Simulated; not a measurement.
MgS (honeycomb monolayer), relaxed with r2SCAN: 4 runs, each a calculation of independent-particle optics. The sheet's in-plane cell has a = 4.077 Å, b = 4.077 Å (γ = 120.0°), and its outermost atoms lie 0.00 Å apart along the normal. Mg is surrounded by 3 S at 2.35 Å; S is surrounded by 3 Mg at 2.35 Å. No spin polarisation and no zero-point or thermal motion; the cell was built from a prototype and may be hypothetical.

```yaml
crystal:
  lattice:
    - [4.07691, 0.00000, 0.00000]
    - [-2.03845, 3.53071, 0.00000]
    - [0.00000, 0.00000, 24.60000]
  atoms:
    - { symbol: Mg, position: [0.33333, 0.66667, 0.33334] }
    - { symbol: S, position: [0.66667, 0.33333, 0.33333] }
```
The sheet repeats along a and b alone.

On meshes this coarse, single peaks can be features of the mesh. No local fields, no excitons; the zone sum runs over the cells of the mesh, and ε∞ includes the bands left out of the spectrum. Up to four peaks are listed, those above 15 % of the tallest and inside the complete range; the four can differ from row to row. Rows marked drawn have settings drawn at random (some not listed).

```csv
functional,k mesh,broadening (eV),scissors (eV),range (eV),settings,direct gap on the mesh before scissors (eV),ε∞ xx,ε∞ yy,ε∞ zz,complete up to (eV),tallest peaks of mean ε₂ (eV)
PBE,6×6×1,0.1,0.00,0–17,chosen,3.91,1.49,1.49,1.33,17.0,5.55 5.90 7.60 8.30
r2SCAN,6×6×1,0.1,0.00,0–17,chosen,4.59,1.42,1.42,1.30,17.0,6.10 6.55 8.05 8.85
PBE,6×6×1,0.1,1.04 (to HSE06),0–17,chosen,3.91,1.42,1.42,1.29,17.0,6.55 6.90 8.65 9.35
PBEsol,6×6×1,0.15,1.00,2–15,drawn,3.87,1.44,1.44,1.29,15.0,5.20 6.80 8.60 9.20
```

A sheet's ε refers to the whole height of the cell: ε − 1 falls as one over that height, zz lacks the depolarisation, and means are over the plane.

The fundamental gap is indirect (3.43 eV with PBE on 6×6×1); the table holds the direct one.

Run times: 4 timed runs behind this (inputs of 2 atoms) took 12 to 33 s of wall time each, on 2 threads of AMD EPYC 7R13 (Zen 3). Launch command: `dft run input.yaml --threads 2 --pin off --max-ram 20275MiB --backend cpu --events-out ev --progress --plain --runs-dir out`. The hosts were shared, and the program was a development build.
